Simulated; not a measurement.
# Migration: Li started in the widest void in zincblende BeTe, 65 atoms, charge +1

Computed with DFT, PBEsol, PAW, plane waves.

Command:

```sh
dft run in.yaml --threads 8 --pin off --max-ram 118750MiB --runs-dir r --events-out ev --progress --plain --backend cuda --devices 0,
```

The input less its lattice and atoms:

```yaml
crystal:
  symmetry: { detect: false }
kpoints:
  mp_grid: { grid: [1, 1, 1], shift: [0.25, 0.25, 0.25] }
hamiltonian:
  xc: pbesol
total_charge: 1
scf:
  occupations: { method: fermi_dirac, width: 0.01 }
neb:
  images: 5
  f_tol: 0.06
  max_iterations: 90
  relax_end_points: true
```

First end, relaxed:

```
Be Te Li
1.0
    11.20944    0.00000    0.00000
     0.00000   11.20944    0.00000
     0.00000    0.00000   11.20944
Be Te Li
32 32 1
Direct
  0.99910 0.99939 0.99929
  0.99903 0.99925 0.49951
  0.99901 0.49954 0.99915
  0.99902 0.50141 0.50133
  0.49938 0.99924 0.99921
  0.50127 0.99906 0.50141
  0.50123 0.50137 0.99910
  0.50444 0.50476 0.50473
  0.24798 0.24818 0.99872
  0.24553 0.24561 0.50400
  0.24993 0.75062 0.99904
  0.24827 0.75093 0.50143
  0.75032 0.25009 0.99918
  0.75069 0.24845 0.50146
  0.75001 0.75028 0.99958
  0.75068 0.75082 0.49969
  0.24801 0.99878 0.24815
  0.24991 0.99912 0.75055
  0.24545 0.50416 0.24553
  0.24832 0.50148 0.75080
  0.75036 0.99918 0.25011
  0.75006 0.99955 0.75029
  0.75055 0.50139 0.24847
  0.75061 0.49973 0.75078
  0.99866 0.24819 0.24809
  0.99899 0.25007 0.75047
  0.99894 0.75054 0.25002
  0.99932 0.75029 0.75022
  0.50381 0.24567 0.24566
  0.50126 0.24840 0.75088
  0.50121 0.75088 0.24842
  0.49954 0.75079 0.75076
  0.12431 0.12448 0.12446
  0.12309 0.12323 0.62701
  0.12303 0.62713 0.12311
  0.12456 0.62571 0.62564
  0.62683 0.12327 0.12328
  0.62545 0.12475 0.62563
  0.62538 0.62565 0.12480
  0.62732 0.62751 0.62743
  0.37464 0.37493 0.12300
  0.37513 0.37529 0.62720
  0.37496 0.87511 0.12491
  0.37508 0.87524 0.62537
  0.87487 0.37522 0.12497
  0.87507 0.37535 0.62531
  0.87492 0.87518 0.12506
  0.87510 0.87540 0.62532
  0.37477 0.12295 0.37494
  0.37495 0.12493 0.87510
  0.37506 0.62725 0.37534
  0.37510 0.62536 0.87523
  0.87493 0.12504 0.37514
  0.87490 0.12514 0.87507
  0.87501 0.62531 0.37521
  0.87506 0.62542 0.87530
  0.12295 0.37492 0.37480
  0.12476 0.37520 0.87500
  0.12470 0.87507 0.37513
  0.12475 0.87515 0.87511
  0.62690 0.37531 0.37544
  0.62515 0.37526 0.87518
  0.62516 0.87517 0.37525
  0.62510 0.87530 0.87529
  0.37469 0.37491 0.37485
```

The last end differs by the jump below and was relaxed too.

Atom 65 (Li) jumps. The converged band:

```tsv
image	path length (Å)	energy (eV)	x of the mover (Å)	y (Å)	z (Å)
0	0.00	0.000	4.200	4.202	4.202
1	0.37	0.110	4.390	4.393	4.013
2	0.74	0.386	4.598	4.600	3.806
3	1.11	0.665	4.808	4.810	3.595
4	1.48	0.784	5.019	5.021	3.383
5	2.01	0.594	5.322	5.325	3.078
6	2.54	0.406	5.599	5.601	2.802
```

Highest image (4):

```
Be Te Li
1.0
    11.20944    0.00000    0.00000
     0.00000   11.20944    0.00000
     0.00000    0.00000   11.20944
Be Te Li
32 32 1
Direct
  0.99824 0.99845 0.99916
  0.00039 0.00060 0.50043
  0.99941 0.49976 0.99875
  0.00006 0.50030 0.49948
  0.49955 0.99961 0.99875
  0.50010 0.00027 0.49948
  0.49986 0.50008 0.99662
  0.50443 0.50465 0.50721
  0.24199 0.24221 0.99368
  0.25103 0.25124 0.49856
  0.25017 0.75146 0.99837
  0.24262 0.75557 0.50704
  0.75124 0.25039 0.99837
  0.75535 0.24283 0.50704
  0.74850 0.74871 0.00118
  0.75144 0.75165 0.49959
  0.24997 0.99997 0.24936
  0.24888 0.00043 0.74905
  0.24293 0.50386 0.24545
  0.25016 0.50030 0.74973
  0.75084 0.99957 0.24997
  0.75014 0.99860 0.75121
  0.75328 0.50027 0.24975
  0.75098 0.49984 0.75047
  0.99976 0.25017 0.24937
  0.00022 0.24909 0.74905
  0.99936 0.75105 0.24997
  0.99840 0.75035 0.75121
  0.50365 0.24314 0.24545
  0.50010 0.25038 0.74973
  0.50006 0.75350 0.24975
  0.49962 0.75119 0.75047
  0.12274 0.12294 0.12540
  0.12630 0.12651 0.62375
  0.12313 0.62814 0.12227
  0.12305 0.62476 0.62722
  0.62793 0.12334 0.12227
  0.62455 0.12326 0.62722
  0.62266 0.62288 0.12762
  0.62827 0.62849 0.62744
  0.36942 0.36963 0.11331
  0.37633 0.37654 0.62439
  0.37502 0.87614 0.12431
  0.37531 0.87670 0.62583
  0.87592 0.37524 0.12431
  0.87649 0.37551 0.62583
  0.87408 0.87430 0.12514
  0.87582 0.87603 0.62548
  0.37600 0.12583 0.37385
  0.37510 0.12432 0.87339
  0.37044 0.63636 0.38001
  0.37497 0.62599 0.87432
  0.87640 0.12454 0.37506
  0.87559 0.12498 0.87445
  0.87604 0.62609 0.37538
  0.87416 0.62530 0.87620
  0.12562 0.37622 0.37385
  0.12411 0.37531 0.87339
  0.12432 0.87662 0.37506
  0.12477 0.87581 0.87445
  0.63615 0.37065 0.38001
  0.62578 0.37518 0.87432
  0.62587 0.87625 0.37538
  0.62509 0.87437 0.87620
  0.44773 0.44793 0.30177
```

What are the barriers forward and back?

0.784 eV forward and 0.378 eV back, at the single k point (¼, ¼, ¼) without its symmetry partners and without charge corrections. The two differ because the ends are different sites or relaxed into different distortions; from the lower end the barrier is the larger one. The one k point singles out an axis, so the ends can be distorted along it and jumps that symmetry makes equal can differ. The highest image climbed; that it is a first-order saddle isn't proved.

Time: 40 s of wall time on one NVIDIA GB300 with 8 processor threads, on a host shared with other runs; peak host memory 2.9 GiB.
